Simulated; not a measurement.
## GdSi2Ag2, a known structure type with other elements, at an estimated volume

```
Si Gd Ag
1.0
     4.28579    4.28579    0.00000
     6.42869    2.14290   -5.36859
     2.14290    6.42869   -5.36859
Si Gd Ag
4 2 4
Direct
  0.25600 0.12200 0.12200
  0.75600 0.62200 0.62200
  0.24400 0.37800 0.37800
  0.74400 0.87800 0.87800
  0.00000 0.00000 0.00000
  0.50000 0.50000 0.50000
  0.25000 0.00000 0.50000
  0.75000 0.50000 0.00000
  0.25000 0.50000 0.00000
  0.75000 0.00000 0.50000
```

Single point with PBE, with U_eff = 3.44 eV on Gd f (all-electron-ortho-atomic projectors), collinear spin. Cutoff 420 eV, PAW datasets, 5×5×5 Γ-centred k mesh, cold filling (width 0.1211 eV).

Magnetic state (reached from a saved solution, and it need not be the lowest): Gd5 up, Gd6 up.

Q: How is the charge shared?

A: Bader charges in e: Gd +1.56, Si -0.34, Ag -0.44. In the mean Gd gives up most and Ag takes most.

Q: What does the stress say?

A: The pressure is -2.7 GPa (compression positive), so with the atoms held at these fractions the cell would first shrink; the forces are large, so a full relaxation may end otherwise. The principal stresses -4.9, -1.6, -1.6 GPa differ, so its shape would change too.

Q: What happens at the Fermi level?

A: It is a metal, with about 3 states/eV a cell as the mean within 0.25 eV of the Fermi level, mostly Si p (40 %) and Gd d (37 %).

Q: Where is the largest force?

A: The largest is on Si4 (and as large on other atoms): 1.95 eV/Å, components (0.00, 0.00, -1.95). It makes 123° with the line to a nearest neighbour, Ag7 at 2.55 Å.

Origin: a known structure type with other elements, at an estimated volume, so it need not be a known compound. Caveats: the k mesh is coarse if the cell is a metal; atoms or cell far from equilibrium.

Run time: the run behind this (10 atoms in its input) took 78 s of wall time on 2 threads (processor not recorded). The program was a development build.
